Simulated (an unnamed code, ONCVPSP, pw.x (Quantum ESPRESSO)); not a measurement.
## From atom to crystal: ONCV potential for N (Z = 7)

- Element: N (Z = 7)
- Generator: ONCVPSP 4.0.1.1 (patched build)
- Type: optimised norm-conserving Vanderbilt (ONCV)
- Functional: LDA (Perdew-Wang 92)
- Relativity: scalar-relativistic
- Frozen core: [He]
- Valence charge: 5
- Reference configuration: 2s2 2p3
- Partial waves: 2s: rc 0.90 bohr, ncon 3, nbas 6, qcut 8.8 1/bohr, 2 projectors, debl 1.4 Ha; 2p: rc 2.55 bohr, ncon 3, nbas 8, qcut 5.1 1/bohr, 1 projector; d scattering state at 0.02 Ha: rc 2.10 bohr, ncon 4, nbas 7, qcut 5.4 1/bohr, 1 projector
- Local potential: polynomial inside 0.85 bohr (lpopt 2, dvloc0 1 Ha)
- Core correction: Teter function, fcfact 2, rcfact 1.1

Atomic tests: cutoffs needed: 30 Ha and 38 Ha (the cutoffs (Ha) at which the residual kinetic energy of the hardest occupied pseudo-wave falls to 1 and 0.1 mHa per electron); ghost test: no bound ghost flagged; no localised positive-energy state flagged; largest excitation error: +5089 meV (all-electron minus pseudo) for 2s2 2p0, out of 4 test configurations.

Crystal test: bcc N in pw.x 7.5, no spin, 18³ k-points, Fermi–Dirac smearing 0.01 Ry, cutoffs 90/360 Ry. The reference is all-electron LAPW (unnamed code) with the same functional, mesh and smearing; V0 and B0 come from Birch–Murnaghan fits to the pressures at five volumes. Errors are pseudo minus all-electron; Δ is the rms difference of the E(V) curves that follow from these fits, minima aligned, over ±6 % about the mean V0. Mesh and smearing are coarse, so the numbers serve the comparison and aren't converged zero-temperature values; the lattice is a test structure that the element need not adopt. Spin polarisation is left out.

All-electron: a0 = 2.375 Å (V0 = 6.70 Å³/atom), B0 = 230.7 GPa.

Task: How far does the potential miss the all-electron equation of state?

Result: mean pressure error (GPa): +16.90. The pressure does not cross zero within the volumes sampled, so no fit is given. The largest radius (2.55 bohr) exceeds half the bond length (1.94 bohr), so the spheres overlap, which is one possible source of error among others. This is a poor potential for the solid.

| V (Å³/atom) | P all-electron (GPa) | P pseudo (GPa) |
| --- | --- | --- |
| 6.367 | 12.97 | 32.10 |
| 6.534 | 6.03 | 24.01 |
| 6.702 | -0.11 | 16.76 |
| 6.870 | -5.52 | 10.27 |
| 7.037 | -10.30 | 4.44 |

Task: At the middle volume, how do free energy and pressure move when the wave cutoff is lowered (ecutrho kept at four times it)?

Result:

```json
{"cutoff (Ry)": "40", "shift of F (meV/atom)": "+545.7", "shift of P (GPa)": "-35.81"}
{"cutoff (Ry)": "54", "shift of F (meV/atom)": "+111.6", "shift of P (GPa)": "-12.09"}
{"cutoff (Ry)": "72", "shift of F (meV/atom)": "+6.4", "shift of P (GPa)": "-1.47"}
```

The run at the middle volume (195 k-points, 5 iterations) took about 18 s on one core of a shared host (Neoverse-N1, 64 threads, 124 GiB, load 51).
